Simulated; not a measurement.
Theory: DFT PBE, scalar-relativistic, plane waves, PAW. All cells share a 420 eV cutoff and Γ-centred k meshes spaced at most about 0.3 Å⁻¹ (about 0.25 or finer for metals, 2π included). No spin polarisation.

Temperature and zero-point effects are left out.

Problem. Order these relaxed structures of BPd4 by energy, lowest first, with the energy over the lowest of them.
1. Space group Im-3m (No. 229), cubic, a = 5.303 Å. B is surrounded by 8 Pd at 2.30 Å; Pd is surrounded by 2 B at 2.30 Å and 6 Pd at 2.65 Å.
2. Space group P-43m (No. 215), cubic, a = 4.203 Å. Around B lie 4 Pd at 1.93 Å; Pd has 1 B at 1.93 Å, 3 Pd at 2.78 Å and 6 Pd at 2.98 Å.
3. Space group P6/mmm (No. 191), hexagonal, a = 5.037 Å, c = 3.938 Å. B has 2 Pd at 1.97 Å and 6 Pd at 2.52 Å; Pd on a site of symmetry 6/mmm is surrounded by 2 B at 1.97 Å; Pd on a site of symmetry mmm is surrounded by 4 Pd at 2.52 Å and 2 B at 2.52 Å.

Solution. 2 (0 meV/atom), 1 (102 meV/atom), 3 (513 meV/atom). Counting Pd atoms around B (those within 1.25 times the shortest such distance or 1.15 times the sum of covalent radii; a plus sign parts nearer from farther groups): cell 2 has B 4; cell 1 has B 8; cell 3 has B 2+6. All come from invented guesses. The lowest form computed isn't among them: it has space group P-6m2 (No. 187), 14.3 Å³/atom and lies 100 meV/atom below the best shown.

Cells relaxed within their symmetry can be saddle points. Some candidate types were left out of the draw beforehand, so a known form may be missing.
